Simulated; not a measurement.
A trial structure of Si3Ge2Pt was built thus: random cell by space group and Wyckoff sites (P4/mmm, No. 123). Lengths were set from tabulated atomic sizes, so they are only a guess.

```
CELL_PARAMETERS angstrom
4.03973 0.00000 0.00000
0.00000 4.03973 0.00000
0.00000 0.00000 6.90153
ATOMIC_POSITIONS crystal
Si 0.00000 0.00000 0.00000
Si 0.50000 0.50000 0.73838
Si 0.50000 0.50000 0.26162
Ge 0.00000 0.00000 0.50000
Ge 0.50000 0.50000 0.50000
Pt 0.50000 0.50000 0.00000
```

Computed with an electronic-structure code, DFT PBE, scalar-relativistic, plane waves, PAW. Cutoff 420 eV, Gaussian smearing, Γ-centred meshes. Cell and atoms relax first on a coarse mesh and then on a finer one. In between, the cell is made exact in the group found at 0.06 Å. In metals the finer mesh still leaves noise of several meV/atom or more. The steps can't lower the symmetry of their start. No spin polarisation.

A guess keeps its type if space group and coordination stay and the shape of the cell changes little (axis ratios within about 15 %, angles within 6°); the volume may change.

Question: Does it keep its structure type, or change into something else?

Answer: It doesn't keep its type. The symmetry stays P4/mmm (No. 123). The volume per atom grows by 10.3 %, from 18.8 to 20.7 Å³. The shortest distance goes from 1.65 Å (Si–Ge) to 2.39 Å (Si–Pt). The ratio c/a of the conventional cell changes by a factor of 1.59. Counting neighbours within 15 % of an atom's shortest distance, the start has Ge 2/4, Pt 2, Si 2/4 and the end Ge 4/6, Pt 6, Si 2/4. In detail, at the end around Si on a site of symmetry 4/mmm lie 4 Pt at 2.53 Å; Ge on its first site has 4 Ge at 2.53 Å; Pt is surrounded by 6 Si at 2.39–2.53 Å; 2 more sites not described.

```cif
data_structure
_symmetry_space_group_name_H-M 'P4/mmm'
_symmetry_Int_Tables_number 123
_cell_length_a 3.5741
_cell_length_b 3.5741
_cell_length_c 9.7240
_cell_angle_alpha 90.000
_cell_angle_beta 90.000
_cell_angle_gamma 90.000
_cell_volume 124.22
loop_
_atom_site_label
_atom_site_type_symbol
_atom_site_symmetry_multiplicity
_atom_site_Wyckoff_symbol
_atom_site_fract_x
_atom_site_fract_y
_atom_site_fract_z
_atom_site_occupancy
Si1 Si 1 a 0.00000 0.00000 0.00000 1
Si2 Si 2 h 0.50000 0.50000 0.75378 1
Ge1 Ge 1 b 0.00000 0.00000 0.50000 1
Ge2 Ge 1 d 0.50000 0.50000 0.50000 1
Pt1 Pt 1 c 0.50000 0.50000 0.00000 1
```

The last run used a 10×10×4 mesh (in the run's order of axes) for its 6-atom cell and Gaussian smearing of 0.10 eV. Spin–orbit coupling, which can matter for Pt, is left out. Symmetry constrained the relaxation, so the result can be a saddle point. Another cell of Si3Ge2Pt relaxed alike, in P6_3/mmc, lies 0.46 eV/atom lower, so this cell isn't the stable form at this level.

In counts of neighbours, a slash parts the counts of unlike sites.

Wall-clock times, where recorded: PBE single point (6 atoms), 2.7 s; PBE cell relaxation (4 runs, 6 to 12 atoms), 14 to 72 s each. They ran on one thread of Intel Xeon 6975P-C (Granite Rapids). Launch command: `dft run input.yaml --threads 1 --pin off --max-ram 2560MiB --backend cpu --events-out ev --progress --plain --runs-dir out`. The times give a sense of scale, and aren't a controlled comparison. The hosts were shared, so the times are rough. The program was a development build.
